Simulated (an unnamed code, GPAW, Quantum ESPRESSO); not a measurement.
# The valence band of CuI as photoemission sees it, part 5 of 9

Aim: the valence spectrum of CuI from He I to hard X-rays, and which orbitals make each feature.

unnamed code, Quantum ESPRESSO 7.5 and GPAW 26.7.0; DFT, PBEsol, plane-wave PAW, default files, scalar-relativistic (the session's first sound run).

So far. Step 5 (With LDA): At this level the gap is 0.94 eV on the path. Step 6 (Quantum ESPRESSO: self-consistent run): At this level the gap is 1.00 eV on the k-mesh of the self-consistent run, which can miss the band edges.

The database entry behind the starting cell differs from later determinations by our own check (about 0.15 % long (mineral sample)), so it need not match the best structure at ambient conditions.

## Step 8: Projected DOS and spectra

Level of this step: DFT, PBEsol, plane waves, ultrasoft GBRV pseudopotentials, scalar-relativistic (Quantum ESPRESSO).

projwfc.x splits the states by atom and shell, which the spectra need, since each shell has its own cross section.

projwfc.in

```
&projwfc
  prefix = 'pes'
  outdir = './tmp'
  filpdos = 'pes'
  ngauss = 0
  degauss = 0.00735
  DeltaE = 0.05
  Emin = -21.1
  Emax = 18.9
/
```

On the command line:

```sh
$ OMP_NUM_THREADS=1 mpirun -n 4 projwfc.x -nk 4 -in projwfc.in > projwfc.out
```

What it wrote:

```text
[banner, memory and clock lines left out]
Program PROJWFC v.7.5 starts

          URL

     ./tmp/pes.save/

     IMPORTANT: XC functional enforced from input :
     Exchange-correlation= PBESOL
                           (   1   4  10   8   0   0   0)
     Any further DFT definition will be discarded
     Please, verify this is what you really want

     G-vector sticks info

     Check: negative core charge=   -0.000003

     Gaussian broadening (read from input): ngauss,degauss=   0    0.007350

     Calling projwave ....

  Problem Sizes
  natomwfc =           17
  nbnd     =           21
  nkstot   =           72
  npwx     =         1639
  nkb      =           36

     Atomic states used for projection
     (read from pseudopotential files):

     state #   1: atom   1 (I  ), wfc  1 (l=0 m= 1)
     state #   2: atom   1 (I  ), wfc  2 (l=1 m= 1)
     state #   3: atom   1 (I  ), wfc  2 (l=1 m= 2)
     state #   4: atom   1 (I  ), wfc  2 (l=1 m= 3)
     state #   5: atom   2 (Cu ), wfc  1 (l=0 m= 1)
     state #   6: atom   2 (Cu ), wfc  2 (l=1 m= 1)
     state #   7: atom   2 (Cu ), wfc  2 (l=1 m= 2)
     state #   8: atom   2 (Cu ), wfc  2 (l=1 m= 3)
     state #   9: atom   2 (Cu ), wfc  3 (l=2 m= 1)
     state #  10: atom   2 (Cu ), wfc  3 (l=2 m= 2)
     state #  11: atom   2 (Cu ), wfc  3 (l=2 m= 3)
     state #  12: atom   2 (Cu ), wfc  3 (l=2 m= 4)
     state #  13: atom   2 (Cu ), wfc  3 (l=2 m= 5)
     state #  14: atom   2 (Cu ), wfc  4 (l=0 m= 1)
     state #  15: atom   2 (Cu ), wfc  5 (l=1 m= 1)
     state #  16: atom   2 (Cu ), wfc  5 (l=1 m= 2)
     state #  17: atom   2 (Cu ), wfc  5 (l=1 m= 3)

 k =   0.0000000000  0.0000000000  0.0000000000
==== e(   1) =  -104.77028 eV ====
     psi = 0.999*[#   5]
    |psi|^2 = 1.000
==== e(   2) =   -62.35457 eV ====
     psi = 0.333*[#   6]+0.333*[#   7]+0.333*[#   8]
    |psi|^2 = 1.000
==== e(   3) =   -62.35457 eV ====
     psi = 0.333*[#   6]+0.333*[#   7]+0.333*[#   8]
    |psi|^2 = 1.000
==== e(   4) =   -62.35457 eV ====
     psi = 0.333*[#   6]+0.333*[#   7]+0.333*[#   8]
    |psi|^2 = 1.000
==== e(   5) =    -7.67656 eV ====
     psi = 0.825*[#   1]+0.174*[#  14]
    |psi|^2 = 1.000
==== e(   6) =     2.72033 eV ====
     psi = 0.185*[#   2]+0.185*[#   3]+0.185*[#   4]+0.142*[#  10]+0.142*[#  11]
          +0.142*[#  13]+0.004*[#  15]+0.004*[#  16]+0.004*[#  17]
    |psi|^2 = 0.993
==== e(   7) =     2.72033 eV ====
     psi = 0.185*[#   2]+0.185*[#   3]+0.185*[#   4]+0.142*[#  10]+0.142*[#  11]
          +0.142*[#  13]+0.004*[#  15]+0.004*[#  16]+0.004*[#  17]
    |psi|^2 = 0.993
==== e(   8) =     2.72033 eV ====
     psi = 0.185*[#   2]+0.185*[#   3]+0.185*[#   4]+0.142*[#  10]+0.142*[#  11]
          +0.142*[#  13]+0.004*[#  15]+0.004*[#  16]+0.004*[#  17]
    |psi|^2 = 0.993
==== e(   9) =     4.50976 eV ====
     psi = 0.484*[#   9]+0.484*[#  12]
    |psi|^2 = 0.968
==== e(  10) =     4.50976 eV ====
     psi = 0.484*[#   9]+0.484*[#  12]
    |psi|^2 = 0.968
==== e(  11) =     6.38178 eV ====
     psi = 0.187*[#  10]+0.187*[#  11]+0.187*[#  13]+0.139*[#   2]+0.139*[#   3]
          +0.139*[#   4]+0.006*[#  15]+0.006*[#  16]+0.006*[#  17]
    |psi|^2 = 0.995
==== e(  12) =     6.38178 eV ====
     psi = 0.187*[#  10]+0.187*[#  11]+0.187*[#  13]+0.139*[#   2]+0.139*[#   3]
          +0.139*[#   4]+0.006*[#  15]+0.006*[#  16]+0.006*[#  17]
    |psi|^2 = 0.995
==== e(  13) =     6.38178 eV ====
     psi = 0.187*[#  10]+0.187*[#  11]+0.187*[#  13]+0.139*[#   2]+0.139*[#   3]
          +0.139*[#   4]+0.006*[#  15]+0.006*[#  16]+0.006*[#  17]
    |psi|^2 = 0.995
==== e(  14) =     7.37893 eV ====
     psi = 0.732*[#  14]+0.152*[#   1]
    |psi|^2 = 0.884
==== e(  15) =    11.20457 eV ====
     psi = 0.284*[#  15]+0.284*[#  16]+0.284*[#  17]+0.009*[#   2]+0.009*[#   3]
          +0.009*[#   4]
    |psi|^2 = 0.880
==== e(  16) =    11.20457 eV ====
     psi = 0.284*[#  15]+0.284*[#  16]+0.284*[#  17]+0.009*[#   2]+0.009*[#   3]
          +0.009*[#   4]
    |psi|^2 = 0.880
[...]
psi = 0.284*[#  15]+0.284*[#  16]+0.284*[#  17]+0.009*[#   2]+0.009*[#   3]
          +0.009*[#   4]
[...]
psi = 0.073*[#  14]+0.018*[#   1]
[...]
psi = 0.014*[#   9]+0.014*[#  12]
[...]
psi = 0.014*[#   9]+0.014*[#  12]
[...]
psi = 0.016*[#  15]+0.016*[#  16]+0.016*[#  17]+0.002*[#  10]+0.002*[#  11]
          +0.002*[#  13]
[...]
k =   0.0589255651  0.0589255651 -0.0589255651
[...]
psi = 0.999*[#   5]
[...]
psi = 0.333*[#   6]+0.333*[#   7]+0.333*[#   8]
[...]
psi = 0.333*[#   6]+0.333*[#   7]+0.333*[#   8]
[...]
psi = 0.333*[#   6]+0.333*[#   7]+0.333*[#   8]
[...]
psi = 0.821*[#   1]+0.162*[#  14]+0.005*[#  15]+0.005*[#  16]+0.005*[#  17]

[...]
psi = 0.193*[#   2]+0.193*[#   3]+0.193*[#   4]+0.123*[#  10]+0.123*[#  11]
          +0.123*[#  13]+0.022*[#  14]+0.005*[#   1]+0.005*[#  15]+0.005*[#  16]
          +0.005*[#  17]
[...]
psi = 0.185*[#   2]+0.185*[#   3]+0.185*[#   4]+0.139*[#  10]+0.139*[#  11]
          +0.139*[#  13]+0.005*[#  15]+0.005*[#  16]+0.005*[#  17]+0.001*[#   9]
          +0.001*[#  12]
[...]
psi = 0.185*[#   2]+0.185*[#   3]+0.185*[#   4]+0.139*[#  10]+0.139*[#  11]
          +0.139*[#  13]+0.005*[#  15]+0.005*[#  16]+0.005*[#  17]+0.001*[#   9]
          +0.001*[#  12]
[...]
psi = 0.479*[#   9]+0.479*[#  12]+0.003*[#  10]+0.003*[#  11]+0.003*[#  13]

[...]
psi = 0.479*[#   9]+0.479*[#  12]+0.003*[#  10]+0.003*[#  11]+0.003*[#  13]

[...]
+0.092*[#   4]+0.081*[#  14]+0.024*[#   1]+0.007*[#  15]+0.007*[#  16]
          +0.007*[#  17]
[...]
+0.135*[#   4]+0.008*[#  15]+0.008*[#  16]+0.008*[#  17]+0.003*[#   9]
          +0.003*[#  12]
[...]
+0.135*[#   4]+0.008*[#  15]+0.008*[#  16]+0.008*[#  17]+0.003*[#   9]
          +0.003*[#  12]
[...]
+0.012*[#  15]+0.012*[#  16]+0.012*[#  17]+0.008*[#  10]+0.008*[#  11]
          +0.008*[#  13]
[...]
+0.017*[#   3]+0.017*[#   4]+0.002*[#   1]+0.001*[#  10]+0.001*[#  11]
          +0.001*[#  13]
[...]
+0.012*[#   4]
[...]
+0.012*[#   4]
[...]
+0.001*[#  10]+0.001*[#  11]+0.001*[#  13]
[...]
+0.001*[#  10]+0.001*[#  11]+0.001*[#  13]
[...]
psi = 0.998*[#   5]
[...]
+0.004*[#  12]+0.001*[#  14]
[...]
+0.025*[#   4]+0.002*[#  10]+0.002*[#  11]+0.002*[#  13]
[...]
+0.003*[#  10]+0.003*[#  11]+0.003*[#  13]+0.002*[#  14]
[...]
k =   0.2357022604  0.1178511302 -0.1178511302
[...]
psi = 0.998*[#   5]
[...]
+0.010*[#  17]+0.004*[#  14]
[...]
+0.004*[#   3]+0.004*[#   4]
[...]
+0.001*[#   9]+0.001*[#  12]
[...]
k =   0.2946278255  0.1767766953 -0.1767766953
[...]
psi = 0.997*[#   5]
[...]
+0.019*[#   1]+0.001*[#   5]
[...]
+0.013*[#  17]+0.007*[#  14]
[...]
+0.003*[#   9]+0.003*[#  12]
[...]
k =   0.3535533906  0.2357022604 -0.2357022604
[...]
psi = 0.997*[#   5]+0.001*[#   2]+0.001*[#   3]+0.001*[#   4]
[...]
+0.007*[#  13]+0.002*[#   5]
[...]
k =  -0.2946278255 -0.4124789557  0.4124789557
[...]
psi = 0.996*[#   5]+0.001*[#   2]+0.001*[#   3]+0.001*[#   4]
[...]
+0.004*[#  14]+0.001*[#  15]+0.001*[#  16]+0.001*[#  17]
[...]
+0.010*[#  14]+0.007*[#  15]+0.007*[#  16]+0.007*[#  17]
[...]
k =  -0.2357022604 -0.3535533906  0.3535533906
[...]
psi = 0.996*[#   5]+0.001*[#   2]+0.001*[#   3]+0.001*[#   4]
[...]
k =  -0.1767766953 -0.2946278255  0.2946278255
[...]
psi = 0.997*[#   5]
[...]
k =  -0.1178511302 -0.2357022604  0.2357022604
[...]
psi = 0.997*[#   5]
[...]
psi = 0.998*[#   5]
[...]
psi = 0.998*[#   5]
[...]
psi = 0.998*[#   5]
[...]
psi = 0.485*[#   9]+0.485*[#  12]
[...]
psi = 0.011*[#   9]+0.011*[#  12]
[...]
psi = 0.997*[#   5]
[...]
k =   0.3535533906  0.1178511302 -0.1178511302
[...]
psi = 0.997*[#   5]
[...]
+0.003*[#   9]+0.003*[#  12]
[...]
k =   0.4124789557  0.1767766953 -0.1767766953
[...]
psi = 0.996*[#   5]+0.001*[#   2]+0.001*[#   3]+0.001*[#   4]
[...]
k =  -0.2357022604 -0.4714045208  0.4714045208
[...]
psi = 0.996*[#   5]+0.001*[#   2]+0.001*[#   3]+0.001*[#   4]
[...]
+0.002*[#   3]+0.002*[#   4]
[...]
k =  -0.1767766953 -0.4124789557  0.4124789557
[...]
psi = 0.996*[#   5]+0.001*[#   2]+0.001*[#   3]+0.001*[#   4]
[...]
psi = 0.333*[
[... cut ...]
[...]
+0.004*[#  14]+0.003*[#  15]+0.003*[#  16]+0.003*[#  17]
[...]
+0.003*[#  14]+0.002*[#  15]+0.002*[#  16]+0.002*[#  17]
[...]
+0.005*[#   3]+0.005*[#   4]
[...]
+0.004*[#  12]+0.004*[#  13]
[...]
k =  -0.1767766953 -0.4124789557  0.5303300859
[...]
psi = 0.996*[#   5]+0.001*[#   2]+0.001*[#   3]+0.001*[#   4]
[...]
+0.004*[#  14]+0.004*[#  15]+0.004*[#  16]+0.004*[#  17]
[...]
+0.002*[#   3]+0.002*[#   4]
[...]
k =  -0.1178511302 -0.3535533906  0.4714045208
[...]
psi = 0.996*[#   5]+0.001*[#   2]+0.001*[#   3]+0.001*[#   4]
[...]
psi = 0.333*[#   6]+0.333*[#   7]+0.333*[#   8]
[...]
psi = 0.333*[#   6]+0.333*[#   7]+0.333*[#   8]
[...]
+0.002*[#  11]+0.002*[#  13]+0.002*[#   9]+0.002*[#  12]
[...]
+0.004*[#  14]+0.003*[#  15]+0.003*[#  16]+0.003*[#  17]
[...]
+0.027*[#  17]+0.001*[#  14]
[...]
+0.002*[#  11]+0.002*[#  13]
[...]
k =  -0.0589255651 -0.2946278255  0.4124789557
[...]
psi = 0.996*[#   5]+0.001*[#   2]+0.001*[#   3]+0.001*[#   4]
[...]
psi = 0.333*[#   6]+0.333*[#   7]+0.333*[#   8]
[...]
psi = 0.333*[#   6]+0.333*[#   7]+0.333*[#   8]
[...]
psi = 0.333*[#   6]+0.333*[#   7]+0.333*[#   8]
[...]
+0.001*[#   4]
[...]
+0.011*[#  13]+0.002*[#   9]+0.002*[#  12]+0.002*[#   5]
[...]
+0.023*[#  17]
[...]
+0.001*[#  14]
[...]
+0.004*[#  14]+0.002*[#  15]+0.002*[#  16]+0.002*[#  17]
[...]
+0.026*[#  17]+0.004*[#  14]+0.001*[#   1]
[...]
+0.004*[#  13]+0.003*[#   9]+0.003*[#  12]
[...]
+0.007*[#  14]+0.005*[#   9]+0.005*[#  12]
[...]
+0.003*[#  13]+0.003*[#   9]+0.003*[#  12]
[...]
+0.002*[#   9]+0.002*[#  12]+0.002*[#  14]
[...]
+0.003*[#  11]+0.003*[#  13]+0.002*[#   1]
[...]
+0.005*[#   2]+0.005*[#   3]+0.005*[#   4]+0.002*[#   9]+0.002*[#  12]
          +0.001*[#  10]+0.001*[#  11]+0.001*[#  13]
[...]
+0.004*[#   3]+0.004*[#   4]+0.002*[#   1]+0.002*[#   9]+0.002*[#  12]

[...]
+0.013*[#   3]+0.013*[#   4]+0.002*[#   1]+0.002*[#  10]+0.002*[#  11]
          +0.002*[#  13]
[...]
k =   0.0000000000 -0.2357022604  0.3535533906
[...]
psi = 0.997*[#   5]
[...]
psi = 0.333*[#   6]+0.333*[#   7]+0.333*[#   8]
[...]
psi = 0.333*[#   6]+0.333*[#   7]+0.333*[#   8]
[...]
psi = 0.333*[#   6]+0.333*[#   7]+0.333*[#   8]
    |psi|^2 = 1.000
==== e(   5) =    -7.23103 eV ====
     psi = 0.812*[#   1]+0.060*[#  14]+0.038*[#  15]+0.038*[#  16]+0.038*[#  17]
          +0.002*[#   2]+0.002*[#   3]+0.002*[#   4]+0.002*[#  10]+0.002*[#  11]
          +0.002*[#  13]
    |psi|^2 = 1.000
==== e(   6) =     1.41976 eV ====
     psi = 0.224*[#   2]+0.224*[#   3]+0.224*[#   4]+0.159*[#  14]+0.024*[#  10]
          +0.024*[#  11]+0.024*[#  13]+0.021*[#  15]+0.021*[#  16]+0.021*[#  17]
          +0.021*[#   1]+0.003*[#   9]+0.003*[#  12]+0.002*[#   5]
    |psi|^2 = 0.998
==== e(   7) =     2.38865 eV ====
     psi = 0.220*[#   2]+0.220*[#   3]+0.220*[#   4]+0.062*[#  10]+0.062*[#  11]
          +0.062*[#  13]+0.032*[#  15]+0.032*[#  16]+0.032*[#  17]+0.026*[#  14]
          +0.013*[#   9]+0.013*[#  12]
    |psi|^2 = 0.995
==== e(   8) =     2.74503 eV ====
     psi = 0.199*[#   2]+0.199*[#   3]+0.199*[#   4]+0.100*[#  10]+0.100*[#  11]
          +0.100*[#  13]+0.021*[#   9]+0.021*[#  12]+0.018*[#  15]+0.018*[#  16]
          +0.018*[#  17]
    |psi|^2 = 0.994
==== e(   9) =     4.45134 eV ====
     psi = 0.384*[#   9]+0.384*[#  12]+0.062*[#  10]+0.062*[#  11]+0.062*[#  13]
          +0.001*[#  14]
    |psi|^2 = 0.959
==== e(  10) =     4.54189 eV ====
     psi = 0.417*[#   9]+0.417*[#  12]+0.045*[#  10]+0.045*[#  11]+0.045*[#  13]
          +0.002*[#  14]
    |psi|^2 = 0.972
==== e(  11) =     4.92080 eV ====
     psi = 0.276*[#  10]+0.276*[#  11]+0.276*[#  13]+0.039*[#  14]+0.017*[#   2]
          +0.017*[#   3]+0.017*[#   4]+0.013*[#   9]+0.013*[#  12]+0.011*[#  15]
          +0.011*[#  16]+0.011*[#  17]+0.004*[#   1]
    |psi|^2 = 0.981
==== e(  12) =     5.16179 eV ====
     psi = 0.226*[#  10]+0.226*[#  11]+0.226*[#  13]+0.048*[#   9]+0.048*[#  12]
          +0.
```

Numbers from this step:

| Property | Result |
| --- | --- |
| gap from the DOS mesh | 0.997 eV |
| share of occupied states in no projected shell | 0.0147 of the occupied states in the window |

[end of part 5 of 9]

[Logs are printed without paths, hosts, clocks, repeated set-up lines and the standing remarks that a program may print on its own settings, such as how far it seeks lower states.]

[Hosts, paths, dates, database ids (printed as entryN), source tags and the programs' standing remarks are cut or masked in the printed files.]

[Maps of the electrostatic potential energy from the unnamed code leave out the sawtooth potential of an applied field or a dipole correction, so their vacuum need not be flat; work functions include it.]

[Peak lists hold at most the 14 tallest peaks of each spectrum; further lines can be left out.]
